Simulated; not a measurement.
Elements on the sites of an ideal rock salt lattice, at a guessed lattice constant:

```xyz
20
Lattice="2.2913 2.2913 4.5826 -2.2913 -2.2913 4.5826 6.8739 -4.5826 2.2913" Properties=species:S:1:pos:R:3 pbc="T T T"
N     4.5826   -2.2913    9.1652
N     6.8739   -2.2913    6.8739
N     4.5826   -4.5826    6.8739
N     0.0000    0.0000    6.8739
N     0.0000   -2.2913    4.5826
N     2.2913   -2.2913    2.2913
N     2.2913   -2.2913    6.8739
N     4.5826   -2.2913    4.5826
N     0.0000    0.0000    2.2913
N     2.2913    0.0000    4.5826
Sc    4.5826   -4.5826    4.5826
Sc    6.8739   -2.2913    4.5826
Sc    2.2913   -2.2913    4.5826
Sc    4.5826    0.0000    4.5826
Sc    0.0000    0.0000    4.5826
Ta    4.5826   -2.2913    2.2913
Ta    0.0000    0.0000    0.0000
Ta    2.2913    0.0000    2.2913
Ta    4.5826   -2.2913    6.8739
Ta    2.2913    0.0000    6.8739
```

Cell and atoms were relaxed without symmetry on coarser meshes and computed once more. The calculation used DFT PBE, scalar-relativistic, plane waves, PAW.

Plane waves to 420 eV, a k mesh through Γ of 7×7×4 on the computed 20-atom cell and Gaussian smearing (0.10 eV); no spin polarisation.

The relaxation ran on 3×3×2 (shifted) and then 4×4×3 k points with a smearing of 0.1 eV, from sites shaken by 0.02 Å.

Question: What does the relaxation give?

Answer: A volume of 10.90 Å³/atom and no gap on the mesh. It lies 1.49 eV/atom below the elements' standard states (static lattices, no corrections for gases). The atoms leave their sites by 0.02 Å (root mean square) and 0.03 Å at most, and the cell stretches by up to 0.5 % at fixed volume.

```xyz
20
Lattice="2.2254 2.2277 4.4139 -2.2199 -2.2289 4.4117 6.6548 -4.4424 2.2110" Properties=species:S:1:pos:R:3 pbc="T T T"
N     4.4465   -2.2215    8.8413
N     6.6516   -2.1966    6.6239
N     4.4073   -4.4363    6.6204
N     0.0219   -0.0248    6.6159
N    -0.0216   -2.2379    4.4063
N     2.2205   -2.2323    2.2004
N     2.2299   -2.2302    6.6250
N     4.4369   -2.2289    4.4012
N     0.0183   -0.0180    2.2090
N     2.2310    0.0187    4.4171
Sc    4.4547   -4.4673    4.4159
Sc    6.6730   -2.2370    4.4152
Sc    2.2045   -2.2120    4.4130
Sc    4.4468   -0.0024    4.4135
Sc    6.6415   -4.4344    6.6216
Ta    4.4316   -2.2282    2.2046
Ta    6.6372   -4.4324    2.2115
Ta    2.2314   -0.0104    2.2095
Ta    4.4439   -2.2204    6.6244
Ta    2.2340   -0.0019    6.6153
```

The final mesh leaves forces up to 0.11 eV/Å and stresses up to 0.8 GPa: the relaxation ran on a coarser mesh, so the cell's shape, its bonds and its energy belong partly to that mesh.

Spin-orbit coupling is left out, which matters for the bands of heavy elements.

Cost: 2 runs of about 8.3 core-minutes in all (earlier runs that led there not counted), on Intel Xeon Platinum 8259CL (Skylake/Cascade Lake) (shared hosts).